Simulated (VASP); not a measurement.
Runs of VASP 6.6.1 on TePt. It takes space group P-6m2 (No. 187, hexagonal). The conventional cell has a = 3.955 Å, b = 3.955 Å, c = 3.860 Å, α = 90.00°, β = 90.00°, γ = 120.00°. Pt (site symmetry -6m2) has 6 Te at 2.99 Å as nearest neighbours. Te (site symmetry -6m2) is surrounded by 6 Pt at 2.99 Å. Measurements of this composition are mostly on another form, of space group No. 166.

```csv
task,level,spin,U,cell,k mesh,cutoff (eV),smearing,gap on the mesh (eV),pressure (GPa),moment (μB)
electron localisation function,PBE,off,-,as given,8 × 8 × 7,520,gaussian 0.02 eV,none,-11.8,-
single point,PBE+U,"collinear, ferromagnetic start",Pt d U = 7 eV,as given,6 × 6 × 5,520,gaussian 0.05 eV,none,-13.5,(a)
single point,PBE+U,"non-collinear, random start",Pt d U = 4 eV,as given,6 × 6 × 5,520,gaussian 0.05 eV,none,-12.5,0.02
optical spectrum,PBEsol,off,-,as given,8 × 8 × 7,520,gaussian 0.02 eV,none,-15.7,-
single point,PBE+U,"collinear, random start",Pt d U = 4 eV,as given,6 × 6 × 5,520,gaussian 0.05 eV,none,-12.5,0.00
core levels,PBE,off,-,as given,8 × 8 × 7,520,gaussian 0.02 eV,none,-11.8,-
```

Alike in all rows: potentials or basis VASP PAW PBE potentials, release 64 (Pt, Te).

Estimate the missing entries.

(a) 0.04.

Caveats: the U is typed as a test and isn't derived for this compound (some runs); so large a pressure means that the cell lies far from this level's equilibrium, or that cutoff or potentials fall short (some runs); the potentials were made for another functional, which shifts forces and pressure (some runs).

A k mesh can miss the band edges, and the runs leave out spin-orbit coupling on Pt, Te.

A gap of «none» marks a metal or a gap under the smearing width.

Not every run made on this cell is shown here.

Timing: 6 timed runs behind this (inputs of 2 atoms) took 18 s to 7.3 min of wall time each (median 32 s), on one MPI rank of AMD EPYC 7R43 (Zen 3) or Intel Xeon Platinum 8488C (Sapphire Rapids). Launch command of the longest: `mpirun -np 1 vasp_ncl > vasp.out`. The hosts were shared with other jobs, which can slow a run.
